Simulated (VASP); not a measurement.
# LaP in VASP: one cell, several levels of theory

LaP (rocksalt), under +1.0 % biaxial strain in x and y, free along z is computed at one geometry. Runs: PBE, r2SCAN.

Program: VASP 6.6.1. PAW datasets, plane waves. Computed at 0 K without zero-point motion; spin polarisation is off.

## (1) The system as given

The cell comes from an earlier relaxation with r2SCAN in another program, then strained, with the atoms relaxed again.

It is tetragonal, I4/mmm (No. 139); conventional cell a = 4.339 Å, c = 6.051 Å, 28.48 Å³ an atom. Near La stand 6 P at 3.03–3.07 Å; near P stand 6 La at 3.03–3.07 Å.

Coordinates:

```cif
data_structure
_symmetry_space_group_name_H-M 'P 1'
_symmetry_Int_Tables_number 1
_cell_length_a 4.3089
_cell_length_b 4.3089
_cell_length_c 4.3386
_cell_angle_alpha 59.772
_cell_angle_beta 59.772
_cell_angle_gamma 60.456
_cell_volume 56.95
loop_
_atom_site_label
_atom_site_type_symbol
_atom_site_fract_x
_atom_site_fract_y
_atom_site_fract_z
_atom_site_occupancy
La1 La 0.00000 0.00000 0.00000 1
P1 P 0.50000 0.50000 0.50000 1
```

## (2) PBE

INCAR reads:

```
ENCUT = 520.000000
SIGMA = 0.020000
EDIFF = 1.00e-07
GGA = PE
PREC = Accurate
IBRION = -1
ISIF = 2
ISMEAR = -1
NBANDS = 15
NELM = 120
NSW = 0
LASPH = .TRUE.
LCHARG = .TRUE.
LELF = .TRUE.
LWAVE = .FALSE.
LREAL = .FALSE.
```

KPOINTS reads:

```
KPOINTS created by Atomic Simulation Environment
0
Gamma
8 8 8
0 0 0
```

KPOINTS_OPT reads:

```
special points
7
Reciprocal
0.0000000000 0.0000000000 0.0000000000 1
0.5000000000 0.0000000000 0.5000000000 1
0.6250000000 0.2500000000 0.6250000000 1
0.3750000000 0.3750000000 0.7500000000 1
0.5000000000 0.5000000000 0.5000000000 1
0.5000000000 0.2500000000 0.7500000000 1
0.5000000000 0.5000000000 0.0000000000 1
```

POSCAR reads:

```
La P
 1.0000000000000000
     0.0000000000000000    3.0678185434000000    3.0256864926999998
     3.0678185434000000    0.0000000000000000    3.0256864926999998
     3.0678185434000000    3.0678185434000000    0.0000000000000000
 La  P
   1   1
Cartesian
  0.0000000000000000  0.0000000000000000  0.0000000000000000
  3.0678185433999996  3.0678185433999996  3.0256864926999998
```

The run uses the recommended PBE PAW datasets (16 valence electrons a neutral cell).

Started as:

```console
$ mpirun -np 1 vasp_std
```

Standard output, without the iteration lines:

```text
POSCAR found type information on POSCAR LaP
 POSCAR found :  2 types and       2 ions
 LDA part: xc-table for (Slater+PW92), standard interpolation
 POSCAR, INCAR and KPOINTS ok, starting setup
 FFT: planning ... GRIDC
 FFT: planning ... GRID_SOFT
 FFT: planning ... GRID
 WAVECAR not read
 entering main loop
 Start KPOINTS_OPT (optional k-point list driver)
k-point batch [1-7\7]
```

OSZICAR:

```text
N       E                     dE             d eps       ncg     rms          rms(c)
DAV:   1     0.132667590860E+03    0.13267E+03   -0.58054E+03  1778   0.136E+03
DAV:   2    -0.303781377386E+00   -0.13297E+03   -0.12104E+03  2269   0.199E+02
DAV:   3    -0.132367155302E+02   -0.12933E+02   -0.12575E+02  2653   0.101E+02
DAV:   4    -0.137583605692E+02   -0.52165E+00   -0.51938E+00  3101   0.156E+01
DAV:   5    -0.137749529018E+02   -0.16592E-01   -0.16588E-01  2451   0.247E+00    0.407E+00
DAV:   6    -0.134216500010E+02    0.35330E+00   -0.15462E+00  3088   0.540E+00    0.281E+00
DAV:   7    -0.134261010333E+02   -0.44510E-02   -0.92528E-02  2774   0.201E+00    0.138E+00
DAV:   8    -0.134369188899E+02   -0.10818E-01   -0.32565E-02  2785   0.181E+00    0.277E-01
DAV:   9    -0.134373297220E+02   -0.41083E-03   -0.42225E-03  3200   0.799E-01    0.211E-01
DAV:  10    -0.134372922539E+02    0.37468E-04   -0.16509E-04  2920   0.952E-02    0.735E-02
DAV:  11    -0.134372869906E+02    0.52633E-05   -0.16390E-04  3229   0.904E-02    0.210E-02
DAV:  12    -0.134372840226E+02    0.29680E-05   -0.15722E-05  2791   0.202E-02    0.520E-03
DAV:  13    -0.134372842838E+02   -0.26124E-06   -0.25360E-06  3303   0.107E-02    0.158E-03
DAV:  14    -0.134372844324E+02   -0.14852E-06   -0.24600E-07  1848   0.295E-03    0.716E-04
DAV:  15    -0.134372844256E+02    0.67751E-08   -0.17065E-08  1074   0.183E-03
   1 F= -.13437284E+02 E0= -.13437187E+02  d E =-.195222E-03
       N       E                     dE             ncg
DAV:   1     0.200102948315E+04   -0.27551E+04      218
DAV:   2     0.117748899806E+04   -0.82354E+03      249
DAV:   3     0.108230087611E+04   -0.95188E+02      316
DAV:   4     0.107808353811E+04   -0.42173E+01      384
DAV:   5     0.107797401090E+04   -0.10953E+00      291
DAV:   6     0.107796742508E+04   -0.65858E-02      376
DAV:   7     0.107796726190E+04   -0.16318E-03      275
DAV:   8     0.107796724208E+04   -0.19826E-04      383
DAV:   9     0.107796724156E+04   -0.52134E-06      268
DAV:  10     0.107796724151E+04   -0.50292E-07      258
```

The lines after F= are the extra pass for the points of KPOINTS_OPT, at fixed density; their E is not a total energy.

OUTCAR, selected sections:

```text
k-points           NKPTS =     59   k-points in BZ     NKDIM =     59   number of bands    NBANDS=     15

   NELECT =      16.0000    total number of electrons

   dimension x,y,z NGX =    32 NGY =   32 NGZ =   32
   dimension x,y,z NGXF=    64 NGYF=   64 NGZF=   64

  energy-cutoff  :      520.00
  volume of cell :       56.95
      direct lattice vectors                 reciprocal lattice vectors
     0.000000000  3.067818543  3.025686493    -0.162982260  0.162982260  0.165251754
     3.067818543  0.000000000  3.025686493     0.162982260 -0.162982260  0.165251754
     3.067818543  3.067818543  0.000000000     0.162982260  0.162982260 -0.165251754

 k-points in reciprocal lattice and weights: KPOINTS created by Atomic Simulation Env
   0.00000000  0.00000000  0.00000000       0.002
   0.12500000  0.00000000  0.00000000       0.016
   0.25000000  0.00000000  0.00000000       0.016
   0.37500000  0.00000000  0.00000000       0.016
   0.50000000  0.00000000  0.00000000       0.008
   0.12500000  0.12500000  0.00000000       0.004
   0.25000000  0.12500000  0.00000000       0.016
   0.37500000  0.12500000  0.00000000       0.016
[... 51 more k-points ...]

 E-fermi :   6.1483

 k-point     1 :       0.0000    0.0000    0.0000
  band No.  band energies     occupation
      1     -25.8191      2.00000
      2      -9.3416      2.00000
      3      -9.3405      2.00000
      4      -9.3405      2.00000
      5      -2.9780      2.00000
      6       6.1764      0.39517
      7       6.1764      0.39517
      8       6.2180      0.05970
      9       7.8665      0.00000
     10       7.8665      0.00000
     11       7.9765      0.00000
     12       8.6403      0.00000
     13       8.6608      0.00000
     14       8.7208      0.00000
     15       9.1373      0.00000

 k-point     2 :       0.1250    0.0000    0.0000
  band No.  band energies     occupation
      1     -25.8134      2.00000
      2      -9.4353      2.00000
      3      -9.3480      2.00000
      4      -9.3470      2.00000
      5      -2.7932      2.00000
      6       5.5337      2.00000
      7       5.7770      2.00000
      8       5.8028      2.00000
      9       7.8870      0.00000
     10       8.0643      0.00000
     11       8.1275      0.00000
     12       8.8210      0.00000
     13       8.8446      0.00000
     14       8.8821      0.00000
     15       9.1405      0.00000

 k-point     3 :       0.2500    0.0000    0.0000
  band No.  band energies     occupation
      1     -25.7995      2.00000
      2      -9.6489      2.00000
      3      -9.3658      2.00000
      4      -9.3608      2.00000
      5      -2.3393      2.00000
      6       4.4093      2.00000
      7       5.1334      2.00000
      8       5.1473      2.00000
      9       8.0034      0.00000
     10       8.4607      0.00000
     11       8.4913      0.00000
     12       8.9620      0.00000
     13       8.9790      0.00000
     14       9.0048      0.00000
     15       9.1447      0.00000

 k-point     4 :       0.3750    0.0000    0.0000
  band No.  band energies     occupation
      1     -25.7856      2.00000
      2      -9.8456      2.00000
      3      -9.3834      2.00000
      4      -9.3745      2.00000
      5      -1.8573      2.00000
      6       3.5077      2.00000
      7       4.6755      2.00000
      8       4.6794      2.00000
      9       8.3158      0.00000
     10       8.7026      0.00000
     11       8.7120      0.00000
     12       8.9980      0.00000
     13       9.0085      0.00000
     14       9.0745      0.00000
     15       9.1488      0.00000

 k-point     5 :       0.5000    0.0000    0.0000
  band No.  band energies     occupation
      1     -25.7798      2.00000
      2      -9.9229      2.00000
      3      -9.3907      2.00000
      4      -9.3801      2.00000
      5      -1.6416      2.00000
      6       3.1557      2.00000
      7       4.5150      2.00000
      8       4.5152      2.00000
      9       8.5089      0.00000
     10       8.7585      0.00000
     11       8.7633      0.00000
     12       9.0071      0.00000
     13       9.0157      0.00000
     14       9.0911      0.00000
     15       9.1506      0.00000

 k-point     6 :       0.1250    0.1250    0.0000
  band No.  band energies     occupation
      1     -25.8112      2.00000
      2      -9.4348      2.00000
      3      -9.3666      2.00000
      4      -9.3666      2.00000
      5      -2.7385      2.00000
      6       5.0791      2.00000
      7       5.9708      1.99972
      8       5.9708      1.99972
      9       7.5035      0.00000
     10       8.3367      0.00000
     11       8.3367      0.00000
     12       8.7162      0.00000
     13       8.8446      0.00000
     14       8.8720      0.00000
     15       9.1949      0.00000

 k-point     7 :       0.2500    0.1250    0.0000
  band No.  band energies     occupation
      1     -25.8000      2.00000
      2      -9.5907      2.00000
      3      -9.3923      2.00000
      4      -9.3787      2.00000
      5      -2.4284      2.00000
      6       4.3792      2.00000
      7       5.4391      2.00000
      8       5.5809      2.00000
      9       7.4675      0.00000
     10       8.5781      0.00000
     11       8.6342      0.00000
     12       8.8662      0.00000
     13       8.9423      0.00000
     14       8.9803      0.00000
     15       9.1685      0.00000

 k-point     8 :       0.3750    0.1250    0.0000
  band No.  band energies     occupation
      1     -25.7861      2.00000
      2      -9.7768      2.00000
      3      -9.4100      2.00000
      4      -9.3994      2.00000
      5      -2.0404      2.00000
      6       3.7975      2.00000
      7       4.8266      2.00000
      8       5.0455      2.00000
      9       7.8389      0.00000
     10       8.7169      0.00000
     11       8.7707      0.00000
     12       8.9595      0.00000
     13       8.9852      0.00000
     14       9.0599      0.00000
     15       9.1470      0.00000

 k-point     9 :       0.5000    0.1250    0.0000
  band No.  band energies     occupation
      1     -25.7778      2.00000
      2      -9.8802      2.00000
      3      -9.4256      2.00000
      4      -9.4095      2.00000
      5      -1.7935      2.00000
      6       3.4311      2.00000
      7       4.6325      2.00000
      8       4.6824      2.00000
      9       8.3460      0.00000
     10       8.7274      0.00000
     11       8.7781      0.00000
     12       8.9941      0.00000
     13       8.9979      0.00000
     14       9.0852      0.00000
     15       9.1382      0.00000

 k-point    10 :      -0.3750    0.1250    0.0000
  band No.  band energies     occupation
      1     -25.7799      2.00000
      2      -9.8519      2.00000
      3      -9.4406      2.00000
      4      -9.3911      2.00000
      5      -1.8442      2.00000
      6       3.4750      2.00000
      7       4.5928      2.00000
      8       4.8310      2.00000
      9       8.3946      0.00000
     10       8.6886      0.00000
     11       8.7353      0.00000
     12       8.9837      0.00000
     13       9.0091      0.00000
     14       9.0793      0.00000
     15       9.1360      0.00000

 k-point    11 :      -0.2500    0.1250    0.0000
  band No.  band energies     occupation
      1     -25.7913      2.00000
      2      -9.7086      2.00000
      3      -9.4321      2.00000
      4      -9.3655      2.00000
      5      -2.1644      2.00000
      6       3.9719      2.00000
      7       4.7945      2.00000
      8       5.2861      2.00000
      9       8.0782      0.00000
     10       8.4406      0.00000
     11       8.7625      0.00000
     12       8.9424      0.00000
     13       9.0018      0.00000
     14       9.0376      0.00000
     15       9.1393      0.00000

 k-point    12 :      -0.1250    0.1250    0.0000
  band No.  band energies     occupation
      1     -25.8051      2.00000
      2      -9.5334      2.00000
      3      -9.3948      2.00000
      4      -9.3475      2.00000
      5      -2.5566      2.00000
      6       4.7658      2.00000
      7       5.2443      2.00000
      8       5.7684      2.00000
      9       7.8827      0.00000
     10       8.1253      0.00000
     11       8.6026      0.00000
     12       8.8786      0.00000
     13       8.9352      0.00000
     14       8.9665      0.00000
     15       9.1478      0.00000

[... the tables of k-points 13 to 59 left out ...]

  Total       -0.8777987     -0.8777987     -0.2888847      0.0000000      0.0000000      0.0000000
  in kB      -24.6940461    -24.6940461     -8.1268417      0.0000000      0.0000000      0.0000000
  external PRESSURE =     -19.1716446 kB  Pullay stress =       0.0000000 kB

 POSITION                                       TOTAL-FORCE (eV/Angst)
 -----------------------------------------------------------------------------------
      0.00000      0.00000      0.00000        -0.000000      0.000000      0.000000
      3.06782      3.06782      3.02569         0.000000     -0.000000     -0.000000
 -----------------------------------------------------------------------------------
    total drift:                                0.000000     -0.000000     -0.000000

  FREE ENERGIE OF THE ION-ELECTRON SYSTEM (eV)
  ---------------------------------------------------
  free  energy   TOTEN  =       -13.4372844256 eV

  energy  without entropy=      -13.4370892038  energy(sigma->0) =      -13.43718681
```

Run time: 49 s. Hardware: 1 MPI rank of Intel Xeon Platinum 8488C, shared host; peak memory 0.24 GiB.

The levels at the points of KPOINTS_OPT are read from vasprun.xml.

Levels at the named points, in eV from the top of band v (v: the last filled band by count, c: the next):

```csv
point,v−1,v,c,c+1
Γ,-0.04,0.00,1.65,1.65
X,-0.29,-0.23,-0.11,2.67
U,-1.18,-1.01,1.28,2.59
K,-1.08,-1.01,1.26,2.58
L,-1.70,-1.70,2.29,2.54
W,-1.14,-1.06,2.03,2.04
```

At the PBE level the bands overlap by 0.11 eV: a metal or semimetal. Pressure: -1.92 GPa; the forces vanish within 0.01 eV/Å.

Axes a, b and c in the maps are those of this run's conventional cell (a, b, c = 4.339, 4.339, 6.051 Å).

Density in a lattice plane of the grid's cell (edges 4.34 and 6.05 Å, at 0.000 of the third edge), which holds La and P.

Values in e/Å³, 12 rows by 8 columns:
```
 1.49  1.52  0.37  0.07  0.05  0.07  0.37  1.52
 0.81  0.46  0.11  0.04  0.04  0.04  0.11  0.46
 0.24  0.17  0.08  0.04  0.03  0.04  0.08  0.17
 0.47  0.34  0.15  0.06  0.04  0.06  0.15  0.34
 0.57  0.66  0.29  0.09  0.05  0.09  0.29  0.66
-0.40  0.62  0.38  0.11  0.06  0.11  0.38  0.62
 0.57  0.66  0.29  0.09  0.05  0.09  0.29  0.66
 0.47  0.34  0.15  0.06  0.04  0.06  0.15  0.34
 0.24  0.17  0.08  0.04  0.03  0.04  0.08  0.17
 0.81  0.46  0.11  0.04  0.04  0.04  0.11  0.46
 1.49  1.52  0.37  0.07  0.05  0.07  0.37  1.52
-0.31  1.63  0.60  0.08  0.06  0.08  0.60  1.63
```
Columns run along the first of these edges and rows up along the second, over one cell in 8 and 12 even steps from the bottom left corner. Atoms in the plane (fractional): La at (0.00, 0.00), P at (0.00, 0.50).

ELF in the same plane.

Ten even steps from ' ' (0.04) to '@' (0.87):
```
**##@@@@%%==              ==%%@@@@##
@@@@@@@@**::              ::**@@@@@@
@@@@%%++::                  ::++%%@@
====::..                      ..::==
--::::::....              ....::::::
######****==--..      ..--==****####
@@@@@@@@%%##++::..  ..::++##%%@@@@@@
%%%%@@@@@@%%**--..  ..--**%%@@@@@@%%
==++%%@@@@@@##==..  ..==##@@@@@@%%++
  ::**@@@@@@##==..  ..==##@@@@@@**::
==++%%@@@@@@##==..  ..==##@@@@@@%%++
%%%%@@@@@@%%**--..  ..--**%%@@@@@@%%
@@@@@@@@%%##++::..  ..::++##%%@@@@@@
######****==--..      ..--==****####
--::::::....              ....::::::
====::..                      ..::==
@@@@%%++::                  ::++%%@@
@@@@@@@@**::              ::**@@@@@@
**##@@@@%%==              ==%%@@@@##
::==%%@@@@++..          ..++@@@@%%==
```
Columns run along the first of these edges and rows up along the second, over one cell in 18 and 20 even steps from the bottom left corner. Atoms in the plane (fractional): La at (0.00, 0.00), P at (0.00, 0.50).

Both are smooth fields of the valence electrons: close to the nuclei they are not physical.

The highest ELF values outside the cores: 0.84 in the shell around P, 0.9 Å from P.

[end of part 1 of 2]
